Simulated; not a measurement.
**PIr2: a single-point run**

Aim: a sound single-point run of PIr2. The structure is shown as the input types it.

Method: DFT, PBE, norm-conserving pseudopotentials, the program's default files, scalar-relativistic (as first typed).

## 1. The structure to begin with

It takes space group Fm-3m (No. 225, cubic). The conventional cell has a = 5.586 Å, b = 5.586 Å, c = 5.586 Å, α = 90.00°, β = 90.00°, γ = 90.00°. P (site symmetry m-3m) has 8 Ir at 2.42 Å as nearest neighbours. Ir (site symmetry -43m) has 4 P at 2.42 Å as nearest neighbours.

Coordinates:

```cif
data_structure
_symmetry_space_group_name_H-M 'P 1'
_symmetry_Int_Tables_number 1
_cell_length_a 3.9501
_cell_length_b 3.9501
_cell_length_c 3.9501
_cell_angle_alpha 60.000
_cell_angle_beta 60.000
_cell_angle_gamma 60.000
_cell_volume 43.58
loop_
_atom_site_label
_atom_site_type_symbol
_atom_site_fract_x
_atom_site_fract_y
_atom_site_fract_z
_atom_site_occupancy
P1 P 0.00000 0.00000 0.00000 1
Ir1 Ir 0.25000 0.25000 0.25000 1
Ir2 Ir 0.75000 0.75000 0.75000 1
```

## 2. The calculation

File input.yaml:

```yaml
crystal:
  lattice:
    - [0.0, 2.7931722849, 2.7931722849]
    - [2.7931722849, 0.0, 2.7931722849]
    - [2.7931722849, 2.7931722849, 0.0]
  atoms:
    - { symbol: P, position: [0.0, 0.0, 0.0] }
    - { symbol: Ir, position: [0.25, 0.25, 0.25] }
    - { symbol: Ir, position: [0.75, 0.75, 0.75] }
kpoints:
  mp_grid: { grid: [11, 11, 11] }
scf:
  occupations: { method: fermi_dirac, width: 0.05 }
hamiltonian:
  xc: pbe
  pseudopotentials: { kind: nc }
output:
  forces: true
  stress: true
  eigenvalues: true
  efg: { contact_densities: true }
```

Run with:

```
> dft run input.yaml --threads 1 --pin off --max-ram 3072MiB --backend cpu --events-out ev --progress --plain --runs-dir out
```

The log of the run:

```text
Error: output.efg without hamiltonian.pseudopotentials.kind: paw|paw_fr|all_electron or hamiltonian.pseudopotentials.kind: all_electron — the all-electron EFG reconstruction needs the PAW one-centre densities; drop the efg request, or set kind: paw (paw_fr under spin-orbit coupling) (under a functional that reads the kinetic-energy density, kind: paw is refused in some combinations and carries risks of its own in the rest: see hamiltonian.xc for the refusals and hamiltonian.pseudopotentials.kind for the risks, both in the input reference; kind: paw is refused beside gw.static_remainder)
```

Wall time 0.03 s (1 thread of Arm Neoverse V1, shared host); peak memory 0.031 GiB.

## 3. Diagnosis

The run ended at the input check. The line that matters: «output.efg without hamiltonian.pseudopotentials.kind: paw|paw_fr|all_electron or hamiltonian.pseudopotentials.kind: all_electron — the all-electron EFG reconstruction needs the PAW one-centre densities; drop the efg request ...»

In the input, hamiltonian.pseudopotentials.kind is nc. The program refuses this combination of settings.

What to do: set hamiltonian.pseudopotentials.kind to paw.

## 4. Again, with the input mended

Level of this run: DFT, PBE, PAW with the program's default frozen-core files, scalar-relativistic.

Other changes include output requests.

input.yaml, as its differences from that of step 2:

```diff
@@ -15,3 +15,3 @@
   xc: pbe
-  pseudopotentials: { kind: nc }
+  pseudopotentials: { kind: paw }
 output:
@@ -21 +21,2 @@
   efg: { contact_densities: true }
+  populations: true
```

Run with:

```
> dft run input.yaml --threads 1 --pin off --max-ram 3072MiB --backend cpu --events-out ev --progress --plain --runs-dir out
```

The main lines of its log:

```text
[...]
Basis set: ecut = 420 eV, 869 PW (Γ), exchange–correlation on 54×54×54 points (8 copies of the dense FFT grid, shifted against one another)
[...]
k-points: 56 of 1331
[...]
SCF iter   1: F=—  HF=-24627.501670 eV  |F-HF|=—  |Δ(HF+E_count)|=         —  Δρ=3.70e-3  dr2=2.52e-3  ethr=1.77e-3  ⟨swp⟩=5.9  Hψ=5888  notcnv=0
preconditioner: auto → Kerker (q_TF=auto, 2.678 Å⁻¹)  [metal: Δε(μ)=0.048 eV  Ē_g=8.329 eV  σ=0.050 eV  W_gap=0.23  n_scr=14 (ndim 8)  ℏωp=27.0 eV  f_vac=0.004  D(μ)=0.67/eV (n_scr^D=0)]
SCF iter   2: F=—  HF=-24627.502526 eV  |F-HF|=—  |Δ(HF+E_count)|=   8.56e-4  Δρ=1.96e-3  dr2=5.19e-4  ethr=6.47e-6  ⟨swp⟩=2.1  Hψ=2468  notcnv=0
[...]
SCF iter   5: F=—  HF=-24627.502901 eV  |F-HF|=—  |Δ(HF+E_count)|=   5.67e-8  Δρ=2.32e-5  dr2=2.69e-7  ethr=8.91e-9  ⟨swp⟩=2.0  Hψ=1884  notcnv=0
SCF iter   6: F=-24627.502901 eV  HF=-24627.502901 eV  |F-HF|=9.85e-9  |Δ(HF+E_count)|=   8.86e-8  Δρ=7.20e-6  dr2=3.05e-8  ethr=2.56e-10  ⟨swp⟩=5.0  Hψ=4843  notcnv=0
[...]
SCF converged after 6 iterations
Free energy (F): -24627.502901 eV
[...]
E sigma→0 (E₀):  -24627.500012 eV
[...]
Fermi energy:    20.092429 eV
[...]
  P = ⅓ Tr σ = -0.0098 GPa (-0.098 kbar)
[...]
```

It took 5.4 s on 1 thread of Arm Neoverse V1, shared host; peak memory 0.4 GiB.

## 5. Outcome

| quantity | value |
| --- | --- |
| first try | refused |
| cause | not implemented for this set-up |
| second try | converged, 6 SCF cycles |
| energy (zero set by the potentials) | -24627.5029 eV |
| pressure | -0.01 GPa |
| gap on the mesh | none (metal on this mesh) |
| largest force | 0.000 eV/Å |

In words: With the input mended the run converges in 6 SCF cycles. The reference has no spin polarisation; with Ir present, a magnetic state may lie lower.
